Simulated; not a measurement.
A trial form of BaCdCl4

Computed with DFT PBE, scalar-relativistic, plane waves, PAW. Cutoff 420 eV, Gaussian smearing, Γ-centred meshes. Cell and atoms relax first on a coarse mesh, the cell is then made exact in the group found at 0.06 to 0.08 Å, and last on a converged mesh; the steps can't lower the symmetry of their start. No spin polarisation.

The guess for BaCdCl4 was made by a generator: species swapped into a database cell of CePrO4 (P4/mmm, No. 123), with Cd on the Ce sites, Ba on the Pr sites and Cl on the O sites. The dimensions are guesses.

```
Ba Cd Cl
1.0
     4.80209    0.00000    0.00000
     0.00000    4.80209    0.00000
     0.00000    0.00000    6.90060
Ba Cd Cl
1 1 4
Direct
  0.50000 0.50000 0.50000
  0.00000 0.00000 0.00000
  0.50000 0.00000 0.76315
  0.00000 0.50000 0.23685
  0.50000 0.00000 0.23685
  0.00000 0.50000 0.76315
```

The zero of energy is the elements' standard structures at the same level (Cl₂ as a molecule); no fitted shifts are applied.

**Question.** Where does the relaxation end?

**Answer.** The symmetry stays P4/mmm (No. 123). The volume per atom grows by 7.6 %, from 26.5 to 28.5 Å³. The shortest distance goes from 2.90 Å (Cd–Cl) to 2.93 Å (Cd–Cl). Conventional cell: a = 4.896 Å, c = 7.140 Å. Ba has 8 Cl at 3.13 Å; around Cd lie 8 Cl at 2.93 Å; around Cl lie 2 Cd at 2.93 Å, 2 Ba at 3.13 Å, 1 Cl at 3.24 Å and 4 Cl at 3.46 Å.

```cif
data_structure
_symmetry_space_group_name_H-M 'P4/mmm'
_symmetry_Int_Tables_number 123
_cell_length_a 4.8960
_cell_length_b 4.8960
_cell_length_c 7.1398
_cell_angle_alpha 90.000
_cell_angle_beta 90.000
_cell_angle_gamma 90.000
_cell_volume 171.15
loop_
_atom_site_label
_atom_site_type_symbol
_atom_site_symmetry_multiplicity
_atom_site_Wyckoff_symbol
_atom_site_fract_x
_atom_site_fract_y
_atom_site_fract_z
_atom_site_occupancy
Ba1 Ba 1 d 0.50000 0.50000 0.50000 1
Cd1 Cd 1 a 0.00000 0.00000 0.00000 1
Cl1 Cl 4 i 0.50000 0.00000 0.77331 1
```

**Question.** How does it come out in energy, and is it a metal?

**Answer.**

* Formation energy: −1.719 eV/atom
* Gap on the 6×6×4 mesh of the 6-atom cell: 1.85 eV

The last run used Gaussian smearing of 0.02 eV. Kohn–Sham gaps at this level usually fall short of measured ones. Symmetry constrained the relaxation, so the result can be a saddle point. Another cell of the same search, in I-42m, lies 117 meV/atom lower, so this cell isn't the stable form at this level.

Cost: 3 of the runs behind this (PBE cell relaxation; inputs of 6 atoms) took 9.2 to 74 s of wall time each, on one thread of Arm Neoverse V2. Launch command: `dft run input.yaml --threads 1 --pin off --max-ram 2560MiB --backend cpu --events-out ev --progress --plain --runs-dir out`. The hosts were shared, so the times are rough. The program was a development build.
